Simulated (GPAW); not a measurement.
Crystal: GePd.

```
CELL_PARAMETERS angstrom
3.17167 0.00000 0.00000
0.00000 3.17167 0.00000
0.00000 0.00000 3.17167
ATOMIC_POSITIONS crystal
Ge 0.00000 0.00000 0.00000
Pd 0.50000 0.50000 0.50000
```

The cell was built by a generator and needn't be a form met in nature.

Base run:

* Program: GPAW 26.7.0
* Functional: r2SCAN
* Potentials or basis: GPAW PAW data sets (gpaw-data 1.2.1)
* Cutoff: 600 eV
* Basis: pw
* k mesh: 8 × 8 × 8
* Occupations: fermi-dirac, width 0.05 eV
* Spin: no spin polarisation

Its results: band gap on the k mesh none (metal or under the smearing width); pressure -3.2 GPa.

Q: The run is repeated on the same cell with these changes: functional from r2SCAN to SCAN. What comes out?

A: Band gap on the k mesh none (metal or under the smearing width); pressure -4.9 GPa.

Caveats: the PAW data sets were made with another functional, which shifts forces and pressure a little.

Wall-clock times with 2 atoms in the input: r2SCAN single point, 43 s; SCAN single point, 52 s. They ran on one thread of Arm Neoverse V1. This isn't a like-for-like benchmark. The hosts were shared with other jobs.
